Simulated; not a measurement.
The calculation used an electronic-structure code, DFT PBE, scalar-relativistic, plane waves, PAW. Cutoff 420 eV, Γ-centred meshes of about 0.25 Å⁻¹ or finer for metals and 0.3 Å⁻¹ for insulators (2π included), Gaussian smearing. These runs have no spin polarisation.

All energies are static (0 K, no zero-point motion).

Two relaxed structures of NiGe6Pd:

A.

```xyz
8
Lattice="3.9820 2.2990 2.7905 -3.9820 2.2990 2.7905 0.0000 -4.5980 2.7905" Properties=species:S:1:pos:R:3 pbc="T T T"
Ni    0.0000    0.0000    4.1858
Ge    0.0000    2.5632    4.0556
Ge   -2.2198   -1.2816    4.0556
Ge    2.2198   -1.2816    4.0556
Ge    0.0000   -2.5632    4.3160
Ge    2.2198    1.2816    4.3160
Ge   -2.2198    1.2816    4.3160
Pd    0.0000    0.0000    0.0000
```

B.

```xyz
8
Lattice="3.9456 0.0000 0.0000 0.0000 3.9456 0.0000 0.0000 0.0000 9.4754" Properties=species:S:1:pos:R:3 pbc="T T T"
Ni    1.9728    1.9728    0.0000
Ge    0.0000    1.9728    7.9750
Ge    1.9728    0.0000    7.9750
Ge    0.0000    1.9728    1.5004
Ge    1.9728    0.0000    1.5004
Ge    0.0000    0.0000    6.0328
Ge    0.0000    0.0000    3.4427
Pd    1.9728    1.9728    4.7377
```

Task: Which is lower in energy, and by how much?

Result: A is lower, by 43 meV/atom. A has space group R-3m (No. 166), 19.2 Å³/atom and no gap on its mesh; B has space group P4/mmm (No. 123), 18.4 Å³/atom and no gap. Counting Ge atoms around Ni and Pd (those within 1.25 times the shortest such distance or 1.15 times the sum of covalent radii; a plus sign parts nearer from farther groups; the shortest distance is added where it is long for a bond), A has Ni 6, Pd 6 and B has Ni 8, Pd 8+8 from 3.1 Å. A holds Ge–Ge bonds in all directions (shortest 2.58 Å); B holds Ge–Ge pairs (shortest 2.59 Å). The lower one is the more open, so pressure narrows the difference. Even the lower one lies +0.12 eV/atom against the reference forms of the elements (uncorrected), so neither is stable at this level. Both come from trial cells of a structure search, whose lowest cell (P-6m2, 19.3 Å³/atom) lies 202 meV/atom below the lower of the two.

Trial moments fell under 0.15 μB along the way in R-3m and P4/mmm; another start might hold them. Cells relaxed within their symmetry can be saddle points. Some types were kept out of the candidates beforehand, so the set may lack a known form.

Time and hardware: 5 of the runs behind this (PBE cell relaxation; inputs of 8 atoms) took 2 to 5.2 min of wall time each (median 2.8 min), on one thread of Intel Xeon at 2.7 GHz. Launch command: `dft run input.yaml --threads 1 --pin off --max-ram 2560MiB --backend cpu --events-out ev --progress --plain --runs-dir out`. The hosts were shared with other jobs. The program was a development build.
